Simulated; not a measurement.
Theory: DFT PBE, scalar-relativistic, plane waves, PAW. Settings: cutoff 420 eV, Γ-centred meshes spaced at most about 0.3 Å⁻¹, and about 0.25 Å⁻¹ or finer for metals (2π included), Gaussian smearing. No spin polarisation.

These are static total energies at zero pressure.

Two forms of In3SbO4 were relaxed alike.

A.

Space group Pmm2 (No. 25). a = 3.243 Å, b = 5.920 Å, c = 7.472 Å, α = 90.00°, β = 90.00°, γ = 90.00°
```json
{"atom": "In", "site": "1a", "symmetry": "mm2", "x": "0.0000", "y": "0.0000", "z": "0.2725"}
{"atom": "In", "site": "1b", "symmetry": "mm2", "x": "0.0000", "y": "0.5000", "z": "0.8240"}
{"atom": "In", "site": "1d", "symmetry": "mm2", "x": "0.5000", "y": "0.5000", "z": "0.2190"}
{"atom": "Sb", "site": "1c", "symmetry": "mm2", "x": "0.5000", "y": "0.0000", "z": "0.6510"}
{"atom": "O", "site": "2g", "symmetry": "m..", "x": "0.0000", "y": "0.2841", "z": "0.1015"}
{"atom": "O", "site": "2h", "symmetry": "m..", "x": "0.5000", "y": "0.2123", "z": "0.4152"}
```

B.

Space group R3m:H (No. 160). a = 8.525 Å, b = 8.525 Å, c = 7.319 Å, α = 90.00°, β = 90.00°, γ = 120.00°
```json
{"atom": "In", "site": "9b", "symmetry": ".m", "x": "0.8045", "y": "0.1955", "z": "0.4834"}
{"atom": "Sb", "site": "3a", "symmetry": "3m", "x": "0.0000", "y": "0.0000", "z": "0.6802"}
{"atom": "O", "site": "9b", "symmetry": ".m", "x": "0.8661", "y": "0.1339", "z": "0.2300"}
{"atom": "O", "site": "3a", "symmetry": "3m", "x": "0.0000", "y": "0.0000", "z": "0.9548"}
```

Question: Which would you expect to be lower, and how large is the difference?

Answer: B is lower, by 63 meV/atom. A has space group Pmm2 (No. 25), 17.9 Å³/atom and no gap on its mesh; B has space group R3m (No. 160), 19.2 Å³/atom and no gap. Counting O atoms around In and Sb (those within 1.25 times the shortest such distance or 1.15 times the sum of covalent radii; a plus sign parts nearer from farther groups; a slash parts the counts of unlike sites), A has In 2/2+4/6, Sb 2 and B has In 3+1, Sb 1. Both come from invented guesses. The lowest form computed isn't among them: it has space group P1 (No. 1), 19.3 Å³/atom and lies 42 meV/atom below the best shown.

Weakly bound directions are ill-defined at this level, which has no dispersion term (Pmm2), and this can change margins and order among such cells. Spin–orbit coupling, which can matter for Sb, is left out. Cells relaxed within their symmetry can be saddle points. Some structure types and database cells were kept out of the candidates from the start, so a known form may be missing.
